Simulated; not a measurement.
Theory: DFT PBE, scalar-relativistic, plane waves, PAW. All cells share a 420 eV cutoff and Γ-centred k meshes spaced about 0.3 Å⁻¹ or finer (0.25 for metals, 2π included). No spin polarisation.

These are static total energies at zero pressure.

Compare these two cells of Na3ScTlP3, each relaxed at this level.

A.

Space group P4mm (No. 99). a = 4.953 Å, b = 4.953 Å, c = 7.939 Å, α = 90.00°, β = 90.00°, γ = 90.00°
```csv
atom,site,symmetry,x,y,z
Na,1b,4mm,0.5000,0.5000,0.6265
Na,2c,2mm.,0.5000,0.0000,0.3059
Sc,1b,4mm,0.5000,0.5000,0.0131
Tl,1a,4mm,0.0000,0.0000,0.6474
P,2c,2mm.,0.5000,0.0000,0.9140
P,1a,4mm,0.0000,0.0000,0.0128
```

B.

Space group R3m:H (No. 160). a = 6.633 Å, b = 6.633 Å, c = 15.122 Å, α = 90.00°, β = 90.00°, γ = 120.00°
```csv
atom,site,symmetry,x,y,z
Na,9b,.m,0.1624,0.8376,0.0483
Sc,3a,3m,0.3333,0.6667,0.2642
Tl,3a,3m,0.3333,0.6667,0.5080
P,9b,.m,0.1168,0.8832,0.2318
```

**Question.** Which form is favoured at zero pressure, and by what margin per atom?

**Answer.** B is lower, by 12 meV/atom. A has space group P4mm (No. 99), 24.3 Å³/atom and no gap on its mesh; B has space group R3m (No. 160), 24.0 Å³/atom and no gap. Counting P atoms around Na, Sc and Tl (those within 1.25 times the shortest such distance or 1.15 times the sum of covalent radii; a plus sign parts nearer from farther groups; the shortest distance is added where it is long for a bond; a slash parts the counts of unlike sites), A has Na 1+2/4 from 3.4 Å, Sc 4, Tl 1+4 and B has Na 3, Sc 3, Tl 6 from 3.5 Å. B holds P–P units of three or more atoms (shortest 2.32 Å); in A the shortest P–P distance is 2.60 Å, near bonding range too. Both come from trial cells of a structure search, whose lowest cell (Cm, 30.5 Å³/atom) lies 163 meV/atom below the lower of the two.

The k mesh leaves some 4 meV/atom of noise in the energy of each metallic cell. These runs have no spin–orbit coupling, which can matter for Tl. Trial moments fell under 0.15 μB along the way in P4mm and R3m; another start might hold them. Cells relaxed within their symmetry can be saddle points. Some types were kept out of the candidates beforehand, so the set may lack a known form.

Wall times with 8 atoms in the input, where recorded: PBE single point (2 runs), 5 to 8.8 s each; PBE cell relaxation (3 runs), 30 s to 3.2 min each. They ran on one thread of AMD EPYC 9R45 (Zen 5). Launch command: `dft run input.yaml --threads 1 --pin off --max-ram 2560MiB --backend cpu --events-out ev --progress --plain --runs-dir out`. This isn't a like-for-like benchmark. The hosts were shared with other jobs. The program was a development build.
